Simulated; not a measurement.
# F-GeGe-F chair monolayer in a perpendicular field, part 3 of 4

Aim: how the F-GeGe-F chair monolayer screens a field along its normal, and what the field does to its bands. A positive field points along +c.

Plane-wave DFT, PBE-D4, built-in PAW (the session's first sound run).

So far, equivalent conductor thickness p/(ε₀AE) (Å): step 9 (response, atoms held) 3.44.

## (10) Same geometry, cutoff 420 eV, functional LDA

This step: plane-wave DFT, LDA, built-in PAW.

The geometry is kept and the functional is LDA; other changes against the main runs: SCF threshold 1.0e-10 → 1.0e-09 eV, k-mesh 12×12×1 → 6×6×1 and no dispersion term, which doesn't act on the electrons.

The input, input.yaml:

```yaml
crystal:
  lattice:
    - [4.2483068859, 0.0, 0.0]
    - [-2.124153443, 3.6791416863, 0.0]
    - [0.0, 0.0, 22.1349349238]
  atoms:
    - { symbol: F, position: [0.6666666667, 0.3333333333, 0.4065970842] }
    - { symbol: Ge, position: [0.6666666667, 0.3333333333, 0.486553638] }
    - { symbol: Ge, position: [0.3333333333, 0.6666666667, 0.513446362] }
    - { symbol: F, position: [0.3333333333, 0.6666666667, 0.5934029158] }
kpoints:
  mp_grid: { grid: [6, 6, 1] }
hamiltonian:
  xc: lda
scf:
  occupations: { method: fermi_dirac, width: 0.05 }
  convergence: { dr2_threshold: 1.0e-09 }
efield:
  axis: 3
  dipole_correction: true
  ramp_position: 0.97
  ramp_width: 0.06
  amplitude: 0.1
output:
  write_potential: true
  write_density: true
  volumetric_format: npy
```

Launch:

```sh
dft run input.yaml --threads 4 --pin off --max-ram 6144MiB --backend cpu --events-out ev --progress --plain --runs-dir out
```

Numbers of over 12 decimals in the logs are rounded to 6 here.

The program printed:

```text
[...]
Crystal: 4 atoms, lattice volume = 345.972 Å³
Basis set: ecut = 420 eV, 6727 PW (Γ)
Bands: 26, of which v1, the nominal top of the filled ones, is band 21 counted from 1 (20 counted from 0)
Symmetry: 6 space group operations
k-points: 7 of 36 (time reversal used)
[...]
SCF iter   1: F=—  HF=-10019.733431 eV  |F-HF|=—  |Δ(HF+E_count)|=         —  Δρ=3.75e-2  dr2=4.92e0  ethr=3.10e-3  p=0.039 e·Å  D=2.05e-2 V/Å  ΔV_dip=-0.45 eV  dr2_dipole=2.27e-4  V_vac-E_F(+/−)=7.27/5.79 eV  ⟨swp⟩=7.4  Hψ=852  notcnv=0
[...]
SCF iter  11: F=-10018.279684 eV  HF=-10018.279684 eV  |F-HF|=3.42e-10  |Δ(HF+E_count)|=   3.40e-9  Δρ=7.21e-8  dr2=6.20e-12  ethr=2.38e-12  p=0.030 e·Å  D=1.55e-2 V/Å  ΔV_dip=-0.34 eV  dr2_dipole=1.79e-14  V_vac-E_F(+/−)=8.10/6.51 eV  ⟨swp⟩=3.3  Hψ=395  notcnv=0
SCF 1 converged in 11 iterations: F = -10018.279684 eV  dr2 = 6.20e-12
[...]
SCF converged after 11 iterations
Free energy (F): -10018.279684 eV
[...]
Internal energy: -10018.275550 eV  (E = F + TS)
E sigma→0 (E₀):  -10018.277617 eV
Entropy (-TS):   -0.004134 eV (-1.033 meV/atom)
Fermi energy:    -4.733002 eV
Dipole field:    D = 0.015546 V/Å  (p = 0.029724 e·Å, saw-weighted, corrected)
Work function:   not extracted (applied field tilts the vacuum); planar V_es + V_field profile in the machine report
[...]
--- Band table (eV; the first three rows and the last of 7) ---
  k-point 0: bands = [... 17 lower, -8.6115, -8.6115, -4.9490, -4.7347, -4.7347, -2.9002, -0.8020, -0.8020, ... 1 higher]
  k-point 1: bands = [... 17 lower, -8.6149, -8.5935, -6.7421, -5.1004, -3.2362, -2.5279, -0.6246, 0.1254, ... 1 higher]
  k-point 2: bands = [... 17 lower, -8.6265, -8.5416, -7.7991, -5.5983, -3.1165, -1.9265, 1.1114, 1.6379, ... 1 higher]
  k-point 6: bands = [... 17 lower, -8.7325, -8.3053, -8.2492, -6.7783, -0.3592, -0.3507, 0.6666, 0.6764, ... 1 higher]
```

It took 1.9 s on 4 threads of Arm Neoverse V2, shared host; peak memory 0.52 GiB.

This step gave:

```yaml
energy_at_zero_smearing: -10018.2776 eV
dipole_along_the_normal: 0.02972 e·Å
```

The dipole is 0.0297 e·Å.

## (11) Same geometry, cutoff 420 eV, functional LDA (run 2)

The same run in the opposite field.

Changes to input.yaml since step 10:

```diff
@@ -22,3 +22,3 @@
   ramp_width: 0.06
-  amplitude: 0.1
+  amplitude: -0.1
 output:
```

The program printed:

```text
[...]
Crystal: 4 atoms, lattice volume = 345.972 Å³
Basis set: ecut = 420 eV, 6727 PW (Γ)
Bands: 26, of which v1, the nominal top of the filled ones, is band 21 counted from 1 (20 counted from 0)
Symmetry: 6 space group operations
k-points: 7 of 36 (time reversal used)
[...]
k-point 0: bands = [... 17 lower, -8.6115, -8.6115, -4.9490, -4.7347, -4.7347, -2.9002, -0.8020, -0.8020, ... 1 higher]
  k-point 1: bands = [... 17 lower, -8.6149, -8.5935, -6.7421, -5.1004, -3.2362, -2.5279, -0.6246, 0.1254, ... 1 higher]
  k-point 2: bands = [... 17 lower, -8.6265, -8.5416, -7.7991, -5.5983, -3.1165, -1.9265, 1.1114, 1.6379, ... 1 higher]
  k-point 6: bands = [... 17 lower, -8.7325, -8.3053, -8.2492, -6.7783, -0.3592, -0.3507, 0.6666, 0.6764, ... 1 higher]
[key lines of the parts left out:]
SCF converged after 11 iterations
Free energy (F): -10018.279684 eV
Fermi energy:    -4.733002 eV
Dipole field:    D = -0.015546 V/Å  (p = -0.029724 e·Å, saw-weighted, corrected)
```

The job ended after 2 s (4 threads; peak memory 0.52 GiB; 7.1 s of CPU time).

The dipole is -0.0297 e·Å.

## (12) Response at this level

This step: plane-wave DFT, LDA, built-in PAW; response to a field along the normal, atoms held.

The two signs of the field give the slope at this level.

Numbers from this step:

```yaml
equivalent_conductor_thickness_p_eps_0ae: 3.441 Å
```

The induced dipole is that of a conductor 3.44 Å thick.

## (13) Same geometry, cutoff 420 eV, functional PBE

This step: plane-wave DFT, PBE, built-in PAW.

The geometry is kept and the functional is PBE; other changes against the main runs: SCF threshold 1.0e-10 → 1.0e-09 eV, k-mesh 12×12×1 → 6×6×1 and no dispersion term, which doesn't act on the electrons.

Changes to input.yaml since step 11:

```diff
@@ -13,3 +13,3 @@
 hamiltonian:
-  xc: lda
+  xc: pbe
 scf:
@@ -22,3 +22,3 @@
   ramp_width: 0.06
-  amplitude: -0.1
+  amplitude: 0.1
 output:
```

The program printed:

```text
[...]
Crystal: 4 atoms, lattice volume = 345.972 Å³
Basis set: ecut = 420 eV, 6727 PW (Γ)
Bands: 26, of which v1, the nominal top of the filled ones, is band 21 counted from 1 (20 counted from 0)
Symmetry: 6 space group operations
k-points: 7 of 36 (time reversal used)
[...]
k-point 0: bands = [... 17 lower, -8.3139, -8.3139, -4.5545, -4.4763, -4.4763, -2.4965, -0.4952, -0.4952, ... 1 higher]
  k-point 1: bands = [... 17 lower, -8.3172, -8.2953, -6.4375, -4.8417, -2.8931, -2.1250, -0.2724, 0.4378, ... 1 higher]
  k-point 2: bands = [... 17 lower, -8.3285, -8.2432, -7.5081, -5.3406, -2.7543, -1.5332, 1.5277, 2.0167, ... 1 higher]
  k-point 6: bands = [... 17 lower, -8.4303, -8.0116, -7.9550, -6.5081, 0.0267, 0.0361, 1.0287, 1.0386, ... 1 higher]
[key lines of the parts left out:]
SCF converged after 10 iterations
Free energy (F): -10206.578883 eV
Fermi energy:    -4.462285 eV
Dipole field:    D = 0.015541 V/Å  (p = 0.029714 e·Å, saw-weighted, corrected)
```

Elapsed: 1.9 s, on 4 threads; peak memory 0.54 GiB.

The dipole is 0.0297 e·Å.

## (14) Same geometry, cutoff 420 eV, functional PBE (run 2)

The same run in the opposite field.

Changes to input.yaml since step 13:

```diff
@@ -22,3 +22,3 @@
   ramp_width: 0.06
-  amplitude: 0.1
+  amplitude: -0.1
 output:
```

The program printed:

```text
[...]
Crystal: 4 atoms, lattice volume = 345.972 Å³
Basis set: ecut = 420 eV, 6727 PW (Γ)
Bands: 26, of which v1, the nominal top of the filled ones, is band 21 counted from 1 (20 counted from 0)
Symmetry: 6 space group operations
k-points: 7 of 36 (time reversal used)
[...]
k-point 0: bands = [... 17 lower, -8.3139, -8.3139, -4.5545, -4.4763, -4.4763, -2.4965, -0.4952, -0.4952, ... 1 higher]
  k-point 1: bands = [... 17 lower, -8.3172, -8.2953, -6.4375, -4.8417, -2.8931, -2.1250, -0.2724, 0.4378, ... 1 higher]
  k-point 2: bands = [... 17 lower, -8.3285, -8.2432, -7.5081, -5.3406, -2.7543, -1.5332, 1.5277, 2.0167, ... 1 higher]
  k-point 6: bands = [... 17 lower, -8.4303, -8.0116, -7.9550, -6.5081, 0.0267, 0.0361, 1.0287, 1.0386, ... 1 higher]
[key lines of the parts left out:]
SCF converged after 10 iterations
Free energy (F): -10206.578883 eV
Fermi energy:    -4.462285 eV
Dipole field:    D = -0.015541 V/Å  (p = -0.029714 e·Å, saw-weighted, corrected)
```

Wall time 1.9 s (4 threads); peak memory 0.54 GiB; 6.8 s of CPU time.

The dipole is -0.0297 e·Å.

## (15) Response at this level

This step: plane-wave DFT, PBE, built-in PAW; response to a field along the normal, atoms held.

The induced dipole is that of a conductor 3.44 Å thick.

## (16) Same geometry, cutoff 500 eV, functional r2SCAN

This step: plane-wave DFT, r2SCAN, built-in PAW.

The geometry is kept and the functional is r2SCAN; other changes against the main runs: SCF threshold 1.0e-10 → 1.0e-09 eV, cutoff 420 → 500, k-mesh 12×12×1 → 6×6×1 and no dispersion term, which doesn't act on the electrons.

Changes to input.yaml since step 14:

```diff
@@ -13,3 +13,3 @@
 hamiltonian:
-  xc: pbe
+  xc: r2scan
 scf:
@@ -22,3 +22,3 @@
   ramp_width: 0.06
-  amplitude: -0.1
+  amplitude: 0.1
 output:
```

The program printed:

```text
[...]
Crystal: 4 atoms, lattice volume = 345.972 Å³
Basis set: ecut = 500 eV, 8835 PW (Γ), exchange–correlation on 128×128×648 points (64 copies of the dense FFT grid, shifted against one another)
Bands: 26, of which v1, the nominal top of the filled ones, is band 21 counted from 1 (20 counted from 0)
Symmetry: 6 space group operations
k-points: 7 of 36 (time reversal used)
[...]
k-point 0: bands = [... 17 lower, -8.8353, -8.8353, -4.7662, -4.7662, -4.6304, -2.3459, -0.5103, -0.5103, ... 1 higher]
  k-point 1: bands = [... 17 lower, -8.8384, -8.8104, -6.7684, -5.1541, -2.9781, -1.9780, -0.2294, 0.4792, ... 1 higher]
  k-point 2: bands = [... 17 lower, -8.8491, -8.7458, -7.9525, -5.6864, -2.8190, -1.4036, 1.7678, 2.2237, ... 1 higher]
  k-point 6: bands = [... 17 lower, -8.9442, -8.5001, -8.4431, -6.9207, 0.1983, 0.2062, 1.1856, 1.1960, ... 1 higher]
[key lines of the parts left out:]
SCF converged after 9 iterations
Free energy (F): -10225.097972 eV
Fermi energy:    -4.676389 eV
Dipole field:    D = 0.015159 V/Å  (p = 0.028984 e·Å, saw-weighted, corrected)
```

It took 5 s on 4 threads; peak memory 1.1 GiB; 19 s of CPU time.

The dipole is 0.0290 e·Å.

## (17) Same geometry, cutoff 500 eV, functional r2SCAN (run 2)

The same run in the opposite field.

Changes to input.yaml since step 16:

```diff
@@ -22,3 +22,3 @@
   ramp_width: 0.06
-  amplitude: 0.1
+  amplitude: -0.1
 output:
```

The program printed:

```text
[...]
Crystal: 4 atoms, lattice volume = 345.972 Å³
Basis set: ecut = 500 eV, 8835 PW (Γ), exchange–correlation on 128×128×648 points (64 copies of the dense FFT grid, shifted against one another)
Bands: 26, of which v1, the nominal top of the filled ones, is band 21 counted from 1 (20 counted from 0)
Symmetry: 6 space group operations
k-points: 7 of 36 (time reversal used)
[...]
k-point 0: bands = [... 17 lower, -8.8353, -8.8353, -4.7662, -4.7662, -4.6304, -2.3459, -0.5103, -0.5103, ... 1 higher]
  k-point 1: bands = [... 17 lower, -8.8384, -8.8104, -6.7684, -5.1541, -2.9781, -1.9780, -0.2294, 0.4792, ... 1 higher]
  k-point 2: bands = [... 17 lower, -8.8491, -8.7458, -7.9525, -5.6864, -2.8190, -1.4036, 1.7678, 2.2237, ... 1 higher]
  k-point 6: bands = [... 17 lower, -8.9442, -8.5001, -8.4431, -6.9207, 0.1983, 0.2062, 1.1856, 1.1960, ... 1 higher]
[key lines of the parts left out:]
SCF converged after 9 iterations
Free energy (F): -10225.097972 eV
Fermi energy:    -4.676389 eV
Dipole field:    D = -0.015159 V/Å  (p = -0.028984 e·Å, saw-weighted, corrected)
```

Wall time 5 s (4 threads); peak memory 1.1 GiB; 19 s of CPU time.

The dipole is -0.0290 e·Å.

## (18) Response at this level

This step: plane-wave DFT, r2SCAN, built-in PAW; response to a field along the normal, atoms held.

The induced dipole is that of a conductor 3.36 Å thick.

## (19) Same geometry, cutoff 420 eV, functional HSE06

This step: plane-wave DFT, HSE06, built-in PAW.

The geometry is kept and the functional is HSE06; other changes against the main runs: SCF threshold 1.0e-10 → 1.0e-09 eV, k-mesh 12×12×1 → 6×6×1 and no dispersion term, which doesn't act on the electrons.

Changes to input.yaml since step 17:

```diff
@@ -13,3 +13,3 @@
 hamiltonian:
-  xc: r2scan
+  xc: hse06
 scf:
@@ -22,3 +22,3 @@
   ramp_width: 0.06
-  amplitude: -0.1
+  amplitude: 0.1
 output:
```

The program printed:

```text
[...]
Crystal: 4 atoms, lattice volume = 345.972 Å³
Basis set: ecut = 420 eV, 6727 PW (Γ)
Bands: 26, of which v1, the nominal top of the filled ones, is band 21 counted from 1 (20 counted from 0)
Symmetry: 6 space group operations
k-points: 7 of 36 (time reversal used)
[...]
k-point 0: bands = [... 17 lower, -10.0183, -10.0183, -5.1149, -5.1149, -4.5125, -2.1187]
  k-point 1: bands = [... 17 lower, -10.0235, -9.9520, -7.2148, -5.5188, -2.8339, -1.7565]
  k-point 2: bands = [... 17 lower, -10.0369, -9.8274, -8.7429, -6.0971, -2.6773, -1.1494]
  k-point 6: bands = [... 17 lower, -10.1339, -9.4833, -9.4508, -7.5044, 0.4854, 0.4939]
  guard bands above this table: 3 of the run's 26 bands. The solve was not asked for them (output.publish_guard_bands: true or output.eigenvalues: true publishes all)
[key lines of the parts left out:]
Free energy (F): -10207.721755 eV
Fermi energy:    -4.796316 eV
Dipole field:    D = 0.014964 V/Å  (p = 0.028611 e·Å, saw-weighted, corrected)
```

Elapsed: 42 s, on 4 threads; peak memory 4 GiB; 2.7 min of CPU time.

The dipole is 0.0286 e·Å.

## (20) Same geometry, cutoff 420 eV, functional HSE06 (run 2)

The same run in the opposite field.

Changes to input.yaml since step 19:

```diff
@@ -22,3 +22,3 @@
   ramp_width: 0.06
-  amplitude: 0.1
+  amplitude: -0.1
 output:
```

The program printed:

```text
[...]
Crystal: 4 atoms, lattice volume = 345.972 Å³
Basis set: ecut = 420 eV, 6727 PW (Γ)
Bands: 26, of which v1, the nominal top of the filled ones, is band 21 counted from 1 (20 counted from 0)
Symmetry: 6 space group operations
k-points: 7 of 36 (time reversal used)
[...]
--- Band table (eV; the first three rows and the last of 7) ---
  k-point 0: bands = [... 17 lower, -10.0183, -10.0183, -5.1149, -5.1149, -4.5126, -2.1187]
  k-point 1: bands = [... 17 lower, -10.0235, -9.9520, -7.2148, -5.5188, -2.8339, -1.7565]
  k-point 2: bands = [... 17 lower, -10.0369, -9.8274, -8.7429, -6.0971, -2.6773, -1.1494]
  k-point 6: bands = [... 17 lower, -10.1339, -9.4833, -9.4508, -7.5044, 0.4854, 0.4939]
[...]
[key lines of the parts left out:]
Free energy (F): -10207.721755 eV
Fermi energy:    -4.796327 eV
Dipole field:    D = -0.014964 V/Å  (p = -0.028610 e·Å, saw-weighted, corrected)
```

Run time: 43 s. Hardware: 4 threads; peak memory 4 GiB.

The dipole is -0.0286 e·Å.

## (21) The series together

Times are for 4 threads of Arm Neoverse V2, shared host. The runs compared:

```csv
no.,functional,field,dipole along the normal (e·Å),time,memory (GiB)
1,lda,0.1 V/Å,0.02972,1.9 s,0.52
2,lda,-0.1 V/Å,-0.02972,2 s,0.52
3,pbe,0.1 V/Å,0.02971,1.9 s,0.54
4,pbe,-0.1 V/Å,-0.02971,1.9 s,0.54
5,r2scan,0.1 V/Å,0.02898,5 s,1.1
6,r2scan,-0.1 V/Å,-0.02898,5 s,1.1
7,hse06,0.1 V/Å,0.02861,42 s,4.0
8,hse06,-0.1 V/Å,-0.02861,43 s,4.0
```

## (22) Response at this level

This step: plane-wave DFT, HSE06, built-in PAW; response to a field along the normal, atoms held.

The induced dipole is that of a conductor 3.31 Å thick.

[end of part 3 of 4]

[Logs are printed without paths, hosts, clocks, repeated set-up lines and the standing remarks that a program may print on its own settings, such as how far it seeks lower states.]

[Hosts, paths, dates, database ids (printed as entryN), source tags and the programs' standing remarks are cut or masked in the printed files.]

[Maps of the electrostatic potential energy from the program leave out the sawtooth potential of an applied field or a dipole correction, so their vacuum need not be flat; planar profiles and work functions include it.]
